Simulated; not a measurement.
Is this K3Os structure a true minimum?

The calculation used DFT PBE, scalar-relativistic, plane waves, PAW. Plane waves to 420 eV, a k mesh through Γ of 10×10×10 on the computed 4-atom cell and Gaussian smearing (0.10 eV); no spin polarisation.

The cell below (4 atoms, Pm-3m (No. 221)) is relaxed within its symmetry. It is a trial structure, and others of K3Os can lie lower.

```
K Os
1.0
     5.20611    0.00000    0.00000
     0.00000    5.20611    0.00000
     0.00000    0.00000    5.20611
K Os
3 1
Cartesian
  0.0000 2.6031 2.6031
  2.6031 0.0000 2.6031
  2.6031 2.6031 0.0000
  0.0000 0.0000 0.0000
```

For the test a repeat of it with 8 atoms was strained at random by about 1.5 %, the atoms were moved at random (σ = 0.15 Å), and all was relaxed without symmetry on a coarse k mesh with 0.1 eV smearing.

For metals, differences of a few meV/atom aren't resolved. Spin–orbit coupling is left out.

Question: What happens?

Answer: It returns to Pm-3m (No. 221), within 1 meV/atom of the start's energy. So it is a local minimum, stable against the distortions that fit this cell and this draw; softer or longer ones aren't excluded.

Cost: 3 runs of about 4.6 core-minutes in all, on Intel Xeon 6975P-C (Granite Rapids) (shared hosts).